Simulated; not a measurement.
Input

```yaml
crystal:
  lattice:
    - [14.0, 0.0, 0.0]
    - [0.0, 14.4, 0.0]
    - [0.0, 0.0, 14.8]
  atoms:
    - { symbol: Os, position: [0.5, 0.5, 0.5], spin: 4.0 }
  symmetry: { detect: false, time_reversal: true }
hamiltonian:
  xc: pbe
  pseudopotentials:
    kind: paw
    paw:
      Os: "pseudopotentials/Os.paw"
basis:
  ecutwfc: 420
  fft_grid_basis: typed
kpoints:
  mp_grid: { grid: [1, 1, 1], shift: [0, 0, 0] }
magnetization:
  spin_polarized: true
scf:
  occupations: { method: fermi_dirac, width: 0.01 }
```

Terminal output

```
Engine: dft, aarch64-unknown-linux-gnu
Pseudopotentials: kind: paw
Pseudopotential: Os, paw, valence charge 16, recommended cutoff 420 eV (normal) 
Functional definition: PBE
  parameter kappa = 0.804
  parameter beta = 0.06672455060314922
  exchange = pbe_x(kappa = kappa, mu = beta*pi^2/3)
  correlation = pbe_c(beta = beta)
Crystal: 1 atoms, lattice volume = 2983.680 Å³
Basis set: ecut = 420 eV, 58327 PW (Γ)
Bands: 14, of which v1, the nominal top of the filled ones, is band 8 counted from 1 (7 counted from 0)
Symmetry: 1 space group operations
k-points: 1
Non-local potential: Os, projectors of the file, l = 0: 3, l = 1: 2, l = 2: 2, l = 3: 1
PAW form: soft (Blöchl's): semilocal exchange-correlation on the pseudo side does not see the compensation charge
PAW one-centre angular grid: Os, 590 points (default); XC on 64 Gauss nodes
Initial density: superposition of atomic densities (neutral atoms: chi_scale 0, normalization atom)
Starting moments: Σ|m| = 4 μB on 1 of 1 site
Initial wavefunctions: pseudopotential atomic-orbital guess
Functional: x = pbe(κ = 0.804, μ = 0.2195149727645171), c = pbe(β = 0.06672455060314922)
iter 1 solved again at ethr=5.17e-5 eV; its pass at ethr=3.10e-3 eV (dr2=8.28e-3 eV) is discarded
SCF iter   1: F=—  HF=-11375.962672 eV  |F-HF|=—  |Δ(HF+E_count)|=         —  Δρ=6.67e-4 (↑6.67e-4 ↓4.10e-4)  dr2=8.99e-3  dr2_m=7.03e-3  M=4.000 μB ∫|m|=4.029 μB  β_m=0.30  ethr=5.17e-5  ⟨swp⟩=3.0  Hψ=246  notcnv=0
Mixer restart at iter 1: flushing history
spin=Collinear: Resta preconditioning applied to the charge; magnetization (m = ρ↑ − ρ↓) channel mixes plain (no charge-response kernel on spin).
SCF iter   2: F=—  HF=-11376.000988 eV  |F-HF|=—  |Δ(HF+E_count)|=         —  Δρ=3.64e-3 (↑4.29e-4 ↓3.64e-3)  dr2=9.63e-2  dr2_m=9.35e-2  M=4.000 μB ∫|m|=4.033 μB  β_m=0.30  ethr=5.17e-5  ⟨swp⟩=3.0  Hψ=54  notcnv=0
Mixer restart at iter 2: flushing history
SCF iter   3: F=—  HF=-11376.134849 eV  |F-HF|=—  |Δ(HF+E_count)|=         —  Δρ=2.60e-3 (↑3.03e-4 ↓2.60e-3)  dr2=4.66e-2  dr2_m=5.02e-2  M=4.000 μB ∫|m|=4.034 μB  β_m=1.00  ethr=5.17e-5  ⟨swp⟩=2.0  Hψ=54  notcnv=0
SCF iter   4: F=—  HF=-11376.112176 eV  |F-HF|=—  |Δ(HF+E_count)|=   2.27e-2  Δρ=1.80e-4 (↑1.80e-4 ↓1.12e-4)  dr2=2.40e-4  dr2_m=5.22e-4  M=4.000 μB ∫|m|=4.038 μB  β_m=0.30  ethr=3.13e-4  ⟨swp⟩=2.0  Hψ=53  notcnv=0
SCF iter   5: F=—  HF=-11376.112578 eV  |F-HF|=—  |Δ(HF+E_count)|=   4.02e-4  Δρ=1.28e-4 (↑1.28e-4 ↓8.33e-5)  dr2=5.27e-5  dr2_m=2.82e-4  M=4.000 μB ∫|m|=4.038 μB  β_m=0.56  ethr=1.50e-6  ⟨swp⟩=2.5  Hψ=59  notcnv=0
...
SCF iter  18: F=-11376.113055 eV  HF=-11376.113055 eV  |F-HF|=2.81e-9  |Δ(HF+E_count)|=   7.32e-9  Δρ=4.05e-7 (↑1.33e-7 ↓4.05e-7)  dr2=1.13e-9  dr2_m=1.71e-9  M=4.000 μB ∫|m|=4.039 μB  ethr=4.54e-12  ⟨swp⟩=1.0  Hψ=82  notcnv=0
Mixer restart at iter 18: flushing history
iteration 18: the SCF's residuals had fallen too slowly under its mixing. It goes on by minimising its free energy, and can end on another state than longer mixing would; under `scf.algorithm: density_mixing` no SCF does so, but by `scf.convergence.dm_fallback`
SCF iter  19: F=-11376.113055 eV  HF=-11376.113055 eV  |F-HF|=4.51e-9  |Δ(HF+E_count)|=   7.88e-8  Δρ=7.22e-7 (↑7.22e-7 ↓3.57e-7)  dr2=1.07e-8  dr2_m=3.60e-9  M=4.000 μB ∫|m|=4.039 μB  ethr=4.54e-12  ⟨swp⟩=1.0  Hψ=198  notcnv=0
SCF iter  20: F=—  HF=-11376.137430 eV  |F-HF|=—  |Δ(HF+E_count)|=   2.44e-2  Δρ=4.11e-5 (↑4.11e-5 ↓2.65e-5)  dr2=8.75e-5  dr2_m=1.49e-5  M=4.000 μB ∫|m|=4.037 μB  ethr=4.54e-12  ⟨swp⟩=6.5  Hψ=225  notcnv=0
SCF iter  21: F=—  HF=-11376.137411 eV  |F-HF|=—  |Δ(HF+E_count)|=   1.88e-5  Δρ=1.56e-5 (↑3.55e-6 ↓1.56e-5)  dr2=6.21e-6  dr2_m=1.30e-6  M=4.000 μB ∫|m|=4.037 μB  ethr=4.54e-12  ⟨swp⟩=4.5  Hψ=173  notcnv=0
SCF iter  22: F=—  HF=-11376.137412 eV  |F-HF|=—  |Δ(HF+E_count)|=   3.36e-7  Δρ=3.26e-6 (↑2.21e-6 ↓3.26e-6)  dr2=5.78e-7  dr2_m=7.60e-8  M=4.000 μB ∫|m|=4.037 μB  ethr=4.54e-12  ⟨swp⟩=2.5  Hψ=130  notcnv=0
SCF iter  23: F=—  HF=-11376.137412 eV  |F-HF|=—  |Δ(HF+E_count)|=   2.89e-7  Δρ=1.16e-6 (↑1.11e-6 ↓1.16e-6)  dr2=6.15e-8  dr2_m=2.17e-8  M=4.000 μB ∫|m|=4.037 μB  ethr=4.54e-12  ⟨swp⟩=1.5  Hψ=116  notcnv=0
SCF iter  24: F=-11376.137412 eV  HF=-11376.137412 eV  |F-HF|=6.51e-10  |Δ(HF+E_count)|=   1.42e-7  Δρ=4.32e-7 (↑1.80e-7 ↓4.32e-7)  dr2=4.61e-9  dr2_m=1.61e-9  M=4.000 μB ∫|m|=4.037 μB  ethr=4.54e-12  ⟨swp⟩=1.5  Hψ=109  notcnv=0
SCF iter  25: F=-11376.137412 eV  HF=-11376.137412 eV  |F-HF|=6.53e-10  |Δ(HF+E_count)|=  2.00e-11  Δρ=4.32e-7 (↑1.80e-7 ↓4.32e-7)  dr2=4.61e-9  dr2_m=1.61e-9  M=4.000 μB ∫|m|=4.037 μB  ethr=4.54e-12  ⟨swp⟩=1.0  Hψ=99  notcnv=0
SCF 1 converged in 25 iterations: F = -11376.137412 eV  dr2 = 4.61e-9
iteration 25: the least curvature of the free energy that was read at this close is 0.001 (0.098 in the run's own bands): near zero (its residual is 0.005), and the free energy falls along no way that was tried (none was if the reading's last walks met no value under 0.05)
at 1 of the mixer's solves, the last at iteration 13, it left a direction of its history that read negative out of its fit and stepped the other way along it
SCF converged after 25 iterations
Stability not told: the lowest value that the SCF's own minimisation read on its close, 8.0e-2 (residual 1.6e-3), is positive but too near zero to vouch for directions that it does not look along, and a probe of this close did not settle it: no lower mode is shown, and none is ruled out
Magnetization: 4.0000 μB (10.0000 up, 6.0000 down)
Absolute magnetization: 4.0368 μB (∫|ρ↑−ρ↓|, with the PAW one-centre terms)
Spin contamination: 0.0099 ħ² per cell (⟨S²⟩ above its minimum at these occupations)
Per-site moments (μB) at R_I (Å): [(4.000023448361034, 5.775)]
Free energy (F): -11376.137412 eV
Harris-Foulkes:  -11376.137412 eV  (|F-HF|=6.53e-10)
Internal energy: -11376.137359 eV  (E = F + TS)
E sigma→0 (E₀):  -11376.137386 eV
Entropy (-TS):   -0.000053 eV (-0.053 meV/atom)
Fermi energy:    -4.808173 eV
--- Per-component energies (eV) ---
  E_band       = -534.790733
  E_kinetic    = 553.766993
  E_local      = -3986.929107  (includes V_loc(G=0)·N_el)
  E_nonlocal   = 1.092060
  E_hartree    = 1690.280688
  E_xc         = -259.401065
  E_vxc        = -273.805268  (∫ρ·V_xc dr)
  E_paw        = -9011.973216  (= ΣΔE_a)
  E_vpaw       = -209.477445  (= ΣTr[D̂ρ^β])
  E_aug_tail   = -0.000070  (compensation charges beyond the density's cutoff)
  E_ewald      = -362.973644
  E_smearing   = -0.000053  (= −TS)
  E_closure    = -0.000000  (closes the sum)
  Σ components = -11376.137412   (vs F -11376.137412, Δ=0.00e0)
--- Band table (eV) ---
  k-point 0 ↑: bands = ["-91.7553", "-51.9418", "-51.0635", "-51.0632", "-7.2767", "-7.2152", "-7.2151", "-7.0282", "-6.4603", "-6.3126", "-1.3785", "-1.2694", "-1.2692", "-0.0212"]
  k-point 0 ↓: bands = ["-90.0336", "-49.3723", "-49.0071", "-49.0070", "-5.1495", "-4.8896", "-4.7268", "-4.5384", "-4.5383", "-3.9611", "-0.9008", "-0.7811", "-0.7807", "-0.0351"]
```

Time and hardware: the run behind this needed 1.7 min (wall time) on 2 threads (processor not recorded). The program was a development build.
